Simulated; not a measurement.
## Two states of LiVO₂

```
CELL_PARAMETERS angstrom
2.65384 0.00000 0.00000
0.00000 5.88320 0.00000
0.00000 0.00000 8.88328
ATOMIC_POSITIONS crystal
O 0.25000 0.17200 0.37500
O 0.25000 0.17200 0.87500
O 0.75000 0.82800 0.12500
O 0.75000 0.82800 0.62500
Li 0.25000 0.13300 0.12500
Li 0.25000 0.13300 0.62500
Li 0.75000 0.86700 0.37500
Li 0.75000 0.86700 0.87500
O 0.25000 0.58200 0.37500
O 0.25000 0.58200 0.87500
O 0.75000 0.41800 0.12500
O 0.75000 0.41800 0.62500
V 0.25000 0.62650 0.12500
V 0.25000 0.62650 0.62500
V 0.75000 0.37350 0.37500
V 0.75000 0.37350 0.87500
```

Method: PBE; PAW, plane waves to 420 eV, 7×3×2 Γ-centred mesh, fermi-dirac occupations (width 0.0216 eV), atoms fixed.

State A: V13 up, V14 up, V15 down, V16 down (collinear spin). State B: V13 up, V14 down, V15 up, V16 down (collinear spin).

Q: Compare the two self-consistent states.

A: State A is lower by 10.2 meV an atom at zero smearing.

```json
{"state": "A", "free energy (meV/atom)": "0.0", "largest moment in a small sphere (μB)": "1.08", "net moment (μB/cell)": "0.00", "gap on mesh (eV)": "metal", "pressure (GPa)": "42.6", "largest force (eV/Å)": "6.50"}
{"state": "B", "free energy (meV/atom)": "10.2", "largest moment in a small sphere (μB)": "1.08", "net moment (μB/cell)": "0.00", "gap on mesh (eV)": "metal", "pressure (GPa)": "42.8", "largest force (eV/Å)": "6.42"}
```

Origin: a known structure type with other elements, at an estimated volume, so it need not be a known compound. Caveats: semilocal functionals often miss the gap of such magnets; the k mesh is coarse if the cell is a metal; atoms or cell far from equilibrium.

Of two timed runs behind this (inputs of 16 atoms), the shorter took 89 s of wall time and the longer 1.7 min, on 2 threads (processor not recorded). The program was a development build.
